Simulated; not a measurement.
Computed with DFT PBE, scalar-relativistic, plane waves, PAW. Cutoff 420 eV, Γ-centred 14×6×8 mesh (8-atom cell), Gaussian smearing of 0.10 eV, collinear spin.

Formation energies are uncorrected and count from the elements' standard states at the same level.

Question: Find a candidate orthorhombic metal that holds Ni and 2 more elements, with a formation energy near −0.44 eV/atom, about 11 Å³ per atom and a net moment near 0.2 μB per atom, in a cell of 8 atoms.

Answer: Co3Si4Ni, space group Pmm2 (No. 25). Co on a site of symmetry m has 6 Si at 2.35–2.42 Å, 2 Ni at 2.69 Å and 4 Co at 2.71–2.83 Å; around Co on a site of symmetry mm2 lie 6 Si at 2.34–2.40 Å and 6 Co at 2.71–2.83 Å; around Si on a site of symmetry m lie 4 Co at 2.34–2.42 Å, 2 Ni at 2.38 Å and 6 Si at 2.66–2.83 Å; around Ni lie 6 Si at 2.37–2.40 Å, 4 Co at 2.69 Å and 2 Ni at 2.83 Å; 2 more sites not described.

Space group Pmm2 (No. 25). a = 2.826 Å, b = 6.740 Å, c = 4.770 Å, α = 90.00°, β = 90.00°, γ = 90.00°
```json
{"atom": "Co", "site": "2h", "symmetry": "m..", "x": "0.5000", "y": "0.2486", "z": "0.3352"}
{"atom": "Co", "site": "1b", "symmetry": "mm2", "x": "0.0000", "y": "0.5000", "z": "0.6648"}
{"atom": "Si", "site": "2h", "symmetry": "m..", "x": "0.5000", "y": "0.2531", "z": "0.8416"}
{"atom": "Si", "site": "1a", "symmetry": "mm2", "x": "0.0000", "y": "0.0000", "z": "0.1587"}
{"atom": "Si", "site": "1b", "symmetry": "mm2", "x": "0.0000", "y": "0.5000", "z": "0.1609"}
{"atom": "Ni", "site": "1a", "symmetry": "mm2", "x": "0.0000", "y": "0.0000", "z": "0.6620"}
```

* Volume per atom: 11.36 Å³
* Density: 6.36 g/cm³
* Formation energy: −0.44 eV/atom
* Gap on the 14×6×8 mesh of the 8-atom cell: 0 eV (a metal)
* Net moment per atom: 0.16 μB
* Moment by site: Co 0.4 (×2), 0.5 μB

The structure comes from a generated guess, relaxed at this level; another structure or a mixture of phases may lie lower. Other answers may fit too; this one was computed.

Another magnetic order may lie lower. Symmetry constrained the relaxation, so the result can be a saddle point. Site moments count only spheres around the atoms; the net moment includes the space between them.

Wall time of the runs with 8 atoms in the input, where recorded: PBE single point, 41 s; PBE cell relaxation (2 runs), 3.1 to 8.2 min each. They ran on 4 threads of Intel Xeon at 2.5 GHz (Skylake/Cascade Lake). Launch command: `dft run input.yaml --threads 4 --pin off --max-ram 8192MiB --backend cpu --events-out ev --progress --plain --runs-dir out`. Each time covers all that its run computed. The hosts were shared, and the program was a development build.
